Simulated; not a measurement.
Method: DFT PBE, scalar-relativistic, plane waves, PAW. Several structures of SrIn₂Te₂S₂ were relaxed, and the powder pattern of one of them was computed from 10° to 70° in 2θ (λ = 1.5406 Å; lines under 1 % are left out).

Cu Kα1 powder pattern (kinematic, no thermal factors).
2θ (°) (relative intensity): 13.97 (8), 15.25 (4), 15.31 (17), 17.75 (100), 20.32 (55), 24.78 (1), 25.05 (30), 25.16 (59), 26.28 (22), 27.35 (3), 28.15 (29), 28.18 (44), 30.24 (11), 30.77 (16), 30.89 (28), 31.49 (95), 32.31 (87), 35.35 (1), 35.93 (4), 36.18 (16), 36.46 (2), 38.14 (8), 38.31 (8), 39.56 (20), 39.60 (8), 39.75 (20), 41.32 (15), 41.39 (31), 42.14 (19), 42.21 (3), 42.30 (37), 42.79 (18), 42.83 (2), 43.03 (43), 43.38 (17), 45.22 (11), 45.31 (19), 45.79 (9), 46.91 (2), 50.00 (7), 50.10 (15), 50.55 (1), 50.82 (7), 51.09 (5), 51.42 (1), 51.88 (14), 51.96 (18), 52.12 (18), 53.01 (5), 54.05 (3), 54.08 (18), 54.13 (3), 54.62 (17), 54.98 (1), 55.12 (7), 55.55 (8), 55.83 (4), 56.34 (2), 56.43 (9), 57.11 (17), 58.11 (2), 60.17 (4), 61.25 (2), 61.64 (2), 61.88 (2), 62.04 (1), 62.56 (2), 64.38 (2), 64.54 (10), 65.08 (12), 65.20 (3), 65.35 (5), 65.62 (9), 65.74 (9), 66.00 (4), 66.54 (11), 66.88 (13), 67.20 (3), 67.46 (1), 67.62 (10), 67.69 (1), 68.02 (5), 68.16 (1), 68.54 (6)

Question: Which structure gives it?
A.

Space group C2/m (No. 12). a = 13.034 Å, b = 5.537 Å, c = 7.137 Å, α = 90.00°, β = 117.43°, γ = 90.00°
```csv
atom,site,symmetry,x,y,z
Sr,2a,2/m,0.0000,0.0000,0.0000
In,4i,m,0.6394,0.0000,0.4958
Te,4i,m,0.9075,0.5000,0.1503
S,4i,m,0.8394,0.0000,0.5383
```

B.

Space group C2 (No. 5). a = 12.636 Å, b = 6.011 Å, c = 6.953 Å, α = 90.00°, β = 116.53°, γ = 90.00°
| atom | site | symmetry | x | y | z |
| --- | --- | --- | --- | --- | --- |
| Sr | 2a | 2 | 0.0000 | 0.9850 | 0.0000 |
| In | 4c | 1 | 0.1423 | 0.5509 | 0.4984 |
| Te | 4c | 1 | 0.4118 | 0.9864 | 0.1480 |
| S | 4c | 1 | 0.3412 | 0.4704 | 0.5319 |

C.

Space group Amm2 (No. 38). a = 5.072 Å, b = 7.267 Å, c = 11.229 Å, α = 90.00°, β = 90.00°, γ = 90.00°
| atom | site | symmetry | x | y | z |
| --- | --- | --- | --- | --- | --- |
| Sr | 2a | mm2 | 0.0000 | 0.5000 | 0.2912 |
| In | 2a | mm2 | 0.0000 | 0.5000 | 0.6596 |
| In | 2b | mm2 | 0.5000 | 0.5000 | 0.8835 |
| Te | 2a | mm2 | 0.0000 | 0.5000 | 0.0020 |
| Te | 2b | mm2 | 0.5000 | 0.5000 | 0.4897 |
| S | 4e | m.. | 0.5000 | 0.7342 | 0.2414 |

Answer: A. Its strongest line, at 2θ = 17.75°, has d = λ/(2 sin θ) = 4.994 Å and is the (1 1 0) reflection of the conventional C2/m cell with a = 13.034 Å, b = 5.537 Å, c = 7.137 Å, β = 117.4°. The others have their strongest lines at 16.7° (B); 32.1° (C).

The cells needn't be stable.
